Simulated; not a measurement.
**A trial form of Mg₃ZrN**

Level of theory: DFT PBE, scalar-relativistic, plane waves, PAW. Cutoff 420 eV, Gaussian smearing, Γ-centred meshes. Cell and atoms relax first on a coarse mesh, the cell is then made exact in the group found at 0.06 to 0.08 Å, and last on a converged mesh; the steps can't lower the symmetry of their start. No spin polarisation.

This trial cell of Mg₃ZrN was written down by chemical analogy (P4/mmm, No. 123). Its size is a guess.

```
Mg Zr N
1.0
     3.22000    0.00000    0.00000
     0.00000    3.22000    0.00000
     0.00000    0.00000    7.80000
Mg Zr N
3 1 1
Direct
  0.50000 0.50000 0.72000
  0.50000 0.50000 0.28000
  0.00000 0.00000 0.50000
  0.00000 0.00000 0.00000
  0.50000 0.50000 0.00000
```

The zero of energy is the elements' standard structures at the same level (N₂ as a molecule); no fitted shifts are applied.

Question: What does it relax into?

Answer: The symmetry stays P4/mmm (No. 123). The volume per atom grows by 11.7 %, from 16.2 to 18.1 Å³. The shortest distance goes from 2.18 Å (Mg–N) to 2.26 Å (Mg–N). The ratio c/a of the conventional cell changes by a factor of 1.13. Conventional cell: a = 3.205 Å, c = 8.797 Å. Around Mg on a site of symmetry 4mm lie 1 N at 2.26 Å, 8 Mg at 3.12–3.20 Å and 4 Zr at 3.20 Å; around Mg on a site of symmetry 4/mmm lie 12 Mg at 3.12–3.20 Å; around Zr lie 4 N at 2.27 Å, 8 Mg at 3.20 Å and 4 Zr at 3.20 Å; N is surrounded by 2 Mg at 2.26 Å and 4 Zr at 2.27 Å.

```cif
data_structure
_symmetry_space_group_name_H-M 'P 1'
_symmetry_Int_Tables_number 1
_cell_length_a 3.2048
_cell_length_b 3.2048
_cell_length_c 8.7973
_cell_angle_alpha 90.000
_cell_angle_beta 90.000
_cell_angle_gamma 90.000
_cell_volume 90.35
loop_
_atom_site_label
_atom_site_type_symbol
_atom_site_fract_x
_atom_site_fract_y
_atom_site_fract_z
_atom_site_occupancy
Mg1 Mg 0.50000 0.50000 0.74328 1
Mg2 Mg 0.50000 0.50000 0.25672 1
Mg3 Mg 0.00000 0.00000 0.50000 1
Zr1 Zr 0.00000 0.00000 0.00000 1
N1 N 0.50000 0.50000 0.00000 1
```

Question: Give its energy and gap.

Answer: The formation energy is −0.50 eV/atom and the gap on the 10×10×4 mesh of the 5-atom cell is 0 eV (a metal).

The last run used Gaussian smearing of 0.10 eV. A structure relaxed within its symmetry needn't be a true minimum. Another cell of the same search, in P4/nmm, lies 107 meV/atom lower, so this cell isn't the stable form at this level.

Wall time of the runs, where recorded: PBE single point (5 atoms), 11 s; PBE cell relaxation (3 runs, 5 to 10 atoms), 16 s to 3.5 min each. They ran on one thread of Intel Xeon at 2.7 GHz. Launch command: `dft run input.yaml --threads 1 --pin off --max-ram 2560MiB --backend cpu --events-out ev --progress --plain --runs-dir out`. The times give a sense of scale, and aren't a controlled comparison. The hosts were shared, and the program was a development build.
